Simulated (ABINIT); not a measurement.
Crystal: AlCl.

```xyz
4
Lattice="3.9799 0.0000 0.0000 -1.9899 3.4467 0.0000 0.0000 0.0000 6.5286" Properties=species:S:1:pos:R:3 pbc="T T T"
Al    0.0000    2.2978    0.0000
Al    1.9899    1.1489    3.2643
Cl    0.0000    2.2978    2.5135
Cl    1.9899    1.1489    5.7778
```

The cell was built by a generator and needn't be a form met in nature.

Base run:

```yaml
Program: ABINIT 10.8.3 (patched build)
Functional: LDA
Potentials_or_basis: PseudoDojo NC SR LDA v0.4.1 standard
Cutoff: 762 eV
k_mesh: 6 × 6 × 3
Occupations: fermi-dirac, width 0.05 eV
Spin: no spin polarisation
```

Its results: band gap on the k mesh 0.12 eV, direct; pressure 14.8 GPa; largest force 0.210 eV/Å.

Question: The run is repeated on the same cell with these changes: functional from LDA to PW91; potentials or basis from PseudoDojo NC SR LDA v0.4.1 standard to PseudoDojo NC SR PBE v0.4 stringent; cutoff from 762 eV to 789 eV. What comes out?

Answer: Band gap on the k mesh 0.15 eV, direct; pressure 18.7 GPa; largest force 0.231 eV/Å.

Caveats: an odd mesh through Γ misses points on the zone boundary, where band edges often lie; this build's PW91 may differ from other programs' (some runs); so large a pressure means that the cell lies far from this level's equilibrium, or that cutoff or potentials fall short (some runs); the potentials were made for another functional, which shifts forces and pressure (some runs).

Not every run made on this cell is shown here.

Wall-clock times with 4 atoms in the input: LDA single point, 17 s on one thread of Intel Xeon 6975P-C (Granite Rapids); PW91 single point, 30 s on one thread of AMD EPYC 7R43 (Zen 3). Launch command: `abinit run.abi > log 2>&1`. Each time covers all that its run computed. The hosts were shared with other jobs.
